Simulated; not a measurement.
An input and the part of its output that reports the observables at the nuclei.

The cell is a diffraction structure from the COD, relaxed with PBE at fixed cell and then changed (volume scaled by 1.06, ions relaxed).

```yaml
crystal:
  lattice:
    - [4.521473061, -2.8003666168, 0.0]
    - [4.521473061, 2.8003666168, 0.0]
    - [0.0, 0.0, 4.9441025759]
  atoms:
    - { symbol: Si, position: [0.0228910308, 0.3285840189, 0.2762139106] }
    - { symbol: Si, position: [0.9771089692, 0.6714159811, 0.7762139106] }
    - { symbol: Si, position: [0.6714159811, 0.9771089692, 0.2762139106] }
    - { symbol: Si, position: [0.3285840189, 0.0228910308, 0.7762139106] }
    - { symbol: "N", position: [0.0887238326, 0.3394986373, 0.6234382977] }
    - { symbol: "N", position: [0.9112761674, 0.6605013627, 0.1234382977] }
    - { symbol: "N", position: [0.6605013627, 0.9112761674, 0.6234382977] }
    - { symbol: "N", position: [0.3394986373, 0.0887238326, 0.1234382977] }
    - { symbol: O, position: [0.7755287608, 0.2244712392, 0.2166955834] }
    - { symbol: O, position: [0.2244712392, 0.7755287608, 0.7166955834] }
kpoints:
  mp_grid: { grid: [7, 7, 6] }
scf:
  occupations: { method: fermi_dirac, width: 0.02 }
hamiltonian:
  xc: pbe
  pseudopotentials: { kind: paw }
output:
  forces: true
  stress: true
  populations: true
  efg:
    quadrupole_moments_barn: { "N": 0.02044, O: -0.02558 }
    contact_densities: true
  write_density: true
  write_potential: true
  elf: true
  volumetric_format: npy
relax:
  f_tol: 0.02
  max_steps: 60
```

```sh
dft run input.yaml --threads 4 --pin off --max-ram 8192MiB --backend cpu --events-out ev --progress --plain --runs-dir out
```

The run relaxes the ions first, and the block belongs to the relaxed positions.

Of the output, the block on the nuclei alone is shown; the set-up, the SCF iterations, energies, forces and stress are cut.

```
--- PAW observables at the nuclei: V_zz in 10²¹ V/m², potentials from the cell's mean, atoms counted from 1 ---
  atom   1  Si V_zz =    -0.780876   η = 0.7895   by run symmetry: allowed
            electrostatic potential = -1356.395131 V   contact ρ = 12803.479231 e/Å³
  atom   2  Si V_zz =    -0.780876   η = 0.7895   by run symmetry: allowed
            electrostatic potential = -1356.395131 V   contact ρ = 12803.479231 e/Å³
  atom   3  Si V_zz =    -0.780876   η = 0.7895   by run symmetry: allowed
            electrostatic potential = -1356.395131 V   contact ρ = 12803.479231 e/Å³
  atom   4  Si V_zz =    -0.780876   η = 0.7895   by run symmetry: allowed
            electrostatic potential = -1356.395131 V   contact ρ = 12803.479231 e/Å³
  atom   5  N  V_zz =    -5.270367   η = 0.0704   by run symmetry: allowed   C_q = -2.6048 MHz
            electrostatic potential = -512.908705 V   contact ρ = 1411.628925 e/Å³
  atom   6  N  V_zz =    -5.270367   η = 0.0704   by run symmetry: allowed   C_q = -2.6048 MHz
            electrostatic potential = -512.908705 V   contact ρ = 1411.628925 e/Å³
  atom   7  N  V_zz =    -5.270367   η = 0.0704   by run symmetry: allowed   C_q = -2.6048 MHz
            electrostatic potential = -512.908705 V   contact ρ = 1411.628925 e/Å³
  atom   8  N  V_zz =    -5.270367   η = 0.0704   by run symmetry: allowed   C_q = -2.6048 MHz
            electrostatic potential = -512.908705 V   contact ρ = 1411.628925 e/Å³
  atom   9  O  V_zz =    +9.999551   η = 0.0566   by run symmetry: allowed   C_q = -6.1849 MHz
            electrostatic potential = -620.627444 V   contact ρ = 2153.950814 e/Å³
  atom  10  O  V_zz =    +9.999551   η = 0.0566   by run symmetry: allowed   C_q = -6.1849 MHz
            electrostatic potential = -620.627444 V   contact ρ = 2153.950814 e/Å³
```

The relaxation (6 steps) took 28 s of wall time (1.7 min of CPU time) and 0.65 GiB at its peak, on 4 threads of Intel Xeon Platinum 8488C (Sapphire Rapids) (x86_64; 16 cores open to the job, memory cap 8.0 GiB, no GPU), a shared host with a load of 0.4 a core.
